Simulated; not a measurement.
A plane-wave DFT run (scalar-relativistic PAW potentials unless the input names others): input and command.

```yaml
crystal:
  lattice:
    - [3.4041496219, 0.0, 0.0]
    - [0.0, 3.3390641547, 6.0528815296]
    - [0.0, -3.3390641547, 6.0528815296]
  atoms:
    - { symbol: Li, position: [0.5, 0.5881242597, 0.5881242597] }
    - { symbol: P, position: [0.0, 0.0613405072, 0.0613405072] }
    - { symbol: S, position: [0.5, 0.9428787522, 0.9428787522] }
    - { symbol: S, position: [0.0, 0.8989133578, 0.400743123] }
    - { symbol: S, position: [0.0, 0.400743123, 0.8989133578] }
basis:
  ecutwfc: "18.4 Ry"
kpoints:
  mp_grid: { grid: [15, 9, 9] }
hamiltonian:
  xc: pbe
scf:
  occupations: { method: gaussian, width: 0.01 }
output:
  forces: true
  eigenvalues: true
  stress: true
```

```bash
dft run input.yaml --threads 1 --pin off --max-ram 2560MiB --backend cpu --events-out ev --progress --plain --runs-dir out
```

Abridged log:
```
Warning: basis.ecutwfc = 250.34475346 eV is below the records' recommended 420 eV, and the density's cutoff is lower with it unless basis.ecutrho_ratio is high enough to keep the records' density cutoff: compare with a run at a higher cutoff
Basis set: ecut = 250.34475346 eV, 1239 PW (Γ), exchange–correlation on 36×72×72 points (8 copies of the dense FFT grid, shifted against one another)
Bands: 18, of which v1, the nominal top of the filled ones, is band 13 counted from 1 (12 counted from 0)
Symmetry: 4 space group operations
k-points: 200 of 1215 (time reversal used)
SCF iter   1: F=—  HF=-3668.457444 eV  |F-HF|=—  |Δ(HF+E_count)|=         —  Δρ=4.23e-3  dr2=4.20e-2  ethr=1.77e-3  ⟨swp⟩=7.7  Hψ=24341  notcnv=0
SCF iter   2: F=—  HF=-3668.455620 eV  |F-HF|=—  |Δ(HF+E_count)|=   1.82e-3  Δρ=2.97e-3  dr2=3.05e-2  ethr=1.62e-4  ⟨swp⟩=2.9  Hψ=8007  notcnv=0  defer=200
SCF iter   3: F=—  HF=-3668.449610 eV  |F-HF|=—  |Δ(HF+E_count)|=   6.01e-3  Δρ=1.43e-3  dr2=1.58e-3  ethr=1.17e-4  ⟨swp⟩=2.0  Hψ=5663  notcnv=0
automatic band count: iteration 3 solves 17 bands in place of 18: the levels show a gap, and the empty bands left out lie too high to hold charge; the band table lists the bands solved (type scf.n_extra_bands for more)
SCF iter   4: F=—  HF=-3668.450068 eV  |F-HF|=—  |Δ(HF+E_count)|=   4.59e-4  Δρ=6.07e-4  dr2=1.99e-4  ethr=6.07e-6  ⟨swp⟩=2.1  Hψ=5893  notcnv=0
SCF iter   5: F=—  HF=-3668.450273 eV  |F-HF|=—  |Δ(HF+E_count)|=   2.05e-4  Δρ=1.23e-4  dr2=1.15e-5  ethr=7.65e-7  ⟨swp⟩=2.4  Hψ=6006  notcnv=0
SCF iter   6: F=—  HF=-3668.449622 eV  |F-HF|=—  |Δ(HF+E_count)|=   6.51e-4  Δρ=4.80e-5  dr2=3.35e-6  ethr=4.41e-8  ⟨swp⟩=2.3  Hψ=5438  notcnv=0
SCF iter   7: F=—  HF=-3668.449623 eV  |F-HF|=—  |Δ(HF+E_count)|=   8.43e-7  Δρ=9.94e-6  dr2=3.61e-7  ethr=1.29e-8  ⟨swp⟩=2.0  Hψ=4994  notcnv=0
SCF iter   8: F=-3668.449623 eV  HF=-3668.449623 eV  |F-HF|=8.04e-9  |Δ(HF+E_count)|=   3.65e-8  Δρ=2.71e-6  dr2=6.07e-9  ethr=3.85e-10  ⟨swp⟩=5.0  Hψ=13482  notcnv=0
SCF 1 converged in 8 iterations: F = -3668.449623 eV  dr2 = 6.07e-9
SCF converged after 8 iterations
Free energy (F): -3668.449623 eV
Harris-Foulkes:  -3668.449623 eV  (|F-HF|=8.04e-9)
Internal energy: -3668.449623 eV  (E = F + TS)
E sigma→0 (E₀):  -3668.449623 eV
Fermi energy:    2.018961 eV
--- Forces (eV/Å), atoms counted from 1 ---
  atom   1  Li     0.00000000     0.00000000    -0.00101016
  atom   2  P      0.00000000     0.00000000    -0.03013408
  atom   3  S      0.00000000     0.00000000     0.00729941
  atom   4  S      0.00000000    -0.01520919     0.01191998
  atom   5  S      0.00000000     0.01520919     0.01191998
--- Stress (GPa, compression-positive) ---
       -0.014083       0.000000       0.000000
        0.000000       0.106523       0.000000
        0.000000       0.000000       0.010359
  P = ⅓ Tr σ = 0.0343 GPa (0.343 kbar)
```

Apart from outputs, empty bands and the relaxation, which only the reference makes, the input differs from a reference run on usual settings in basis.ecutwfc: 420 → "18.4 Ry"; kpoints.mp_grid.grid: [10, 6, 6] → [15, 9, 9]. The reference, at the same geometry, ended its own course with pressure 0.00 GPa, largest force 0.002 eV/Å, gap on the mesh 0.18 eV. This run converged in 8 SCF iterations with an energy at zero smearing 83.00 meV/atom above the reference's, pressure 0.03 GPa, largest force 0.030 eV/Å, gap on the mesh 0.21 eV. Its cutoff is looser than usual, and the result moved.

Time: 28 s on 1 thread of Arm Neoverse V1 (shared host), peak memory 0.49 GiB.